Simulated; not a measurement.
# Charge transition levels of C started on an O site in bixbyite In2O3 (first site at 0.610, 0.345, 0.382 in fractions of the cell)

Supercell of 80 atoms (a = 10.161 Å, b = 10.161 Å, c = 10.161 Å, α = 90.00°, β = 90.00°, γ = 90.00°), the single k point (¼, ¼, ¼) without its symmetry partners, the program with PAW and plane waves, without spin–orbit coupling. Each charge state was relaxed with PBEsol; other functionals are single points on PBEsol atoms; where several starts ran, each row takes the lowest. The valence top and gap of the host come from its small cell on a dense mesh, with the band extrema sought between the mesh points, lined up by the mean potential. Energies hold the monopole and alignment terms (assumed dielectric constant 9) and put the Fermi level at the host's valence top.

PBEsol (host gap 1.04 eV):

| charge | energy less that of q = +1 (eV) | moment (μB) | nearest atoms to the placed atom or the middle of the vacant sites (Å) |
| --- | --- | --- | --- |
| +1* | 0.000 | 1.0 | O 1.40, In 2.19, In 2.26, In 2.29, O 2.81, O 2.93 |
| 0* | 1.775 | 0 (no spin) | O 1.51, In 2.09, In 2.24, In 2.25, O 2.93, O 2.99 |
| −1* | 3.649 | 1.0 | In 2.12, In 2.16, In 2.17, In 2.33, O 2.92, O 2.93 |
| −2* | 5.859 | 0 (no spin) | In 2.10, In 2.14, In 2.14, In 2.18, O 2.95, O 2.96 |

Q: Where do the PBEsol transition levels lie? A level (q/q′) is [E(q′) − E(q)]/(q − q′).

A: Among the charges computed, from the valence top: (+1/0) at 1.78 eV (with a starred state), above the gap; (0/−1) at 1.87 eV (with a starred state), above the gap; (−1/−2) at 2.21 eV (with a starred state), above the gap.

HSE06 (host gap 2.59 eV):

```tsv
charge	energy less that of q = +1 (eV)	moment (μB)	nearest atoms to the placed atom or the middle of the vacant sites (Å)
+1	0.000	1.0	O 1.40, In 2.19, In 2.26, In 2.29, O 2.81, O 2.93
0	2.839	0 (no spin)	O 1.51, In 2.09, In 2.24, In 2.25, O 2.93, O 2.99
−1	5.493	1.0	In 2.12, In 2.16, In 2.17, In 2.33, O 2.92, O 2.93
−2	8.902	0 (no spin)	In 2.10, In 2.14, In 2.14, In 2.18, O 2.95, O 2.96
```

Q: Where do the HSE06 transition levels lie? A level (q/q′) is [E(q′) − E(q)]/(q − q′).

A: Among the charges computed, from the valence top: (+1/−1) at 2.75 eV, above the gap; (−1/−2) at 3.41 eV, above the gap. The state 0 is never the lowest among those computed.

Q: By HSE06 the formation energies against the elements at the valence top are 5.04 eV (q = +1), 7.88 eV (q = 0), 10.53 eV (q = −1), 13.95 eV (q = −2). Which of these states is stable with the Fermi level 0.65 eV above the valence top?

A: E(q) + q·E_F gives 5.69 eV (q = +1), 7.88 eV (q = 0), 9.88 eV (q = −1), 12.65 eV (q = −2), so q = +1 (charges beyond the list could lie lower).

* the charge sits partly or wholly in a band of the host, so this cell can't place a level with this state, and a match or miss with it says little.

A level within a few tenths of an eV of an edge may be shallow, or near the edge only because that functional's gap is too small. A cell of this size at one k point can't place a shallow carrier.

Semilocal functionals tend to spread a hole or an electron that a hybrid traps, and a hybrid on PBEsol atoms lacks the distortion that traps it.

Each state relaxed from few starts and may have missed a lower structure; the structure can change with the charge, also beyond the atoms listed.

By PBEsol the host's top filled band at this k point lies 0.03 eV below the valence top and its lowest empty band 1.07 eV above the conduction edge. A charge in those bands shifts the levels by as much, and the point-charge term doesn't apply to it.

A level outside the gap means that one of its two charge states isn't stable for a Fermi level in the gap, in this cell.

In its +1 and neutral states, the carbon doesn't act as a simple substitute for oxide but binds a neighbouring lattice oxygen. The C–O distance grows from 1.40 Å at +1, about a single bond, to a weaker 1.51 Å in the neutral state. At −1 and −2 the contact is gone and the nearest listed atoms are all indium.

Electron counting offers a likely reason. A neutral C–O pair on two oxide sites is isoelectronic with peroxide, with filled π* orbitals and an empty σ* orbital. Removing an electron from π* strengthens the bond, while adding electrons to σ* breaks it and leaves carbon closer to a carbide-like anion.

In HSE06, +1 is the lowest of the computed states throughout the gap, so the calculation gives no support for carbon here as a deep acceptor. Nor does it establish a donor level, since the +1 state's unpaired electron, probably π* in character, might itself be ionised within the gap.

Wall time of the runs, where recorded: PBEsol single point (5 runs), 2 to 18 s each on 7 to 8 threads, plus one NVIDIA GB300 GPU for 4 of the runs; PBEsol relaxation (4 runs, 80 atoms), 4.4 to 42 s each on one NVIDIA GB200 or GB300 GPU, with 8 threads; HSE06 single point (9 runs), 3.9 s to 9.6 min each on 2 to 8 threads, plus one NVIDIA GB200 or GB300 GPU for 7 of the runs. They ran on 2 to 8 threads of Arm Neoverse V2 (where recorded), plus one NVIDIA GB200 or GB300 GPU for 15 of the runs. This isn't a like-for-like benchmark. Some machines were shared with other jobs. The program was a development build.
